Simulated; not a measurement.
Run, PaAs$_{2}$

Input file of the program:

```yaml
crystal:
  lattice:
    - [4.104348, 0.00454, 0.010839]
    - [0.00454, 4.045413, 0.002593]
    - [0.022201, 0.00531, 8.107437]
  atoms:
    - { symbol: As, position: [0.092666, 0.485545, 0.338667] }
    - { symbol: As, position: [0.45599, 0.946, 0.689166] }
    - { symbol: As, position: [0.948223, 0.023171, 0.978609] }
    - { symbol: As, position: [0.480797, 0.476341, 0.960952] }
    - { symbol: Pa, position: [0.012502, 0.472031, 0.744042] }
    - { symbol: Pa, position: [0.48436, 0.026953, 0.297498] }
kpoints:
  mp_grid: { grid: [5, 5, 3], shift: [0.5, 0.0, 0.0] }
magnetization:
  noncollinear: true
  spin_orbit: true
scf:
  occupations: { method: fermi_dirac, width: 0.0359 }
  lower_state_search: "off"
  max_iter: 200
hamiltonian:
  pseudopotentials: { kind: paw_fr }
  xc: pbe
basis:
  ecutwfc: 420
  fft_grid_basis: typed
output:
  forces: true
  stress: true
  eigenvalues: true
  bader: true
  populations: true
  elf: true
  write_potential: true
  volumetric_format: npy
  dos:
    e_range: [-12, 8]
    de: 0.05
    projected: { site_lists: { As: [As], Pa: [Pa] } }
    method: { smearing: { sigma: 0.1, scheme: gaussian } }
checkpoint:
  read: saved_state
```

The saved state is an earlier solution for the same cell, perhaps on another mesh. The state carries no moments; the state need not be the lowest.

Parts of the output:

```
Magnetization: |M| = 0.0000 μB,  M = (+0.0000, +0.0000, +0.0000) μB
Absolute magnetization: 0.0000 μB (∫|m|)
  site 0: m = (+0.0000, +0.0000, +0.0000) μB, |m| = 0.0000 μB  (R = 1.02 Å)
  site 1: m = (+0.0000, +0.0000, +0.0000) μB, |m| = 0.0000 μB  (R = 1.11 Å)
  site 2: m = (+0.0000, +0.0000, +0.0000) μB, |m| = 0.0000 μB  (R = 1.09 Å)
  site 3: m = (+0.0000, +0.0000, +0.0000) μB, |m| = 0.0000 μB  (R = 1.08 Å)
  site 4: m = (+0.0000, +0.0000, +0.0000) μB, |m| = 0.0000 μB  (R = 1.08 Å)
  site 5: m = (+0.0000, +0.0000, +0.0000) μB, |m| = 0.0000 μB  (R = 1.02 Å)
Free energy (F): -46881.1312 eV
Harris-Foulkes:  -46881.1312 eV  (|F-HF|=1.95e-8)
Internal energy: -46881.1044 eV  (E = F + TS)
E sigma→0 (E₀):  -46881.1178 eV
Entropy (-TS):   -0.0268 eV (-4.468 meV/atom)
Fermi energy:    14.3260 eV
--- Forces (eV/Å), atoms counted from 1 ---
  atom   1  As    -4.0354     2.2339     1.2622
  atom   2  As     1.5846     1.2253    -2.2578
  atom   3  As    -0.0061    -1.6496     2.6944
  atom   4  As     0.9250     0.2595     3.6712
  atom   5  Pa    -1.9896     0.3486    -4.1807
  atom   6  Pa     3.5216    -2.4176    -1.1895
--- Stress (GPa, compression-positive) ---
        9.0157      -2.1613      -0.5278
       -2.1613      12.0583      -2.4507
       -0.5278      -2.4507       5.6696
  P = ⅓ Tr σ = 8.9145 GPa (89.145 kbar)
--- Löwdin populations: 6 sites ---
  site symbol       q [e]
     0     As     14.8849
     1     As     14.8734
     2     As     14.7911
     3     As     14.7438
     4     Pa     13.4245
     5     Pa     13.0899
  spilling = 0.0022 (of n_electrons = 86.0000)
--- Bader charges: 6 sites ---
  site symbol  charge [e]  shift [e]  m_x [muB]  m_y [muB]  m_z [muB]
     0     As     -1.1667     0.0012     0.0000     0.0000     0.0000
     1     As     -1.0119     0.0003     0.0000     0.0000     0.0000
     2     As     -0.5349     0.0005     0.0000     0.0000     0.0000
     3     As     -0.5024     0.0007     0.0000     0.0000     0.0000
     4     Pa      1.5638     0.0016     0.0000     0.0000     0.0000
     5     Pa      1.6521     0.0012     0.0000     0.0000     0.0000
```

Origin: a strained cell with displaced atoms, so it need not be a known compound. Caveats: the k mesh is coarse if the cell is a metal; atoms or cell far from equilibrium.

Run time: the run behind this (6 atoms in its input) took 5 min of wall time on 2 threads (processor not recorded). The program was a development build.
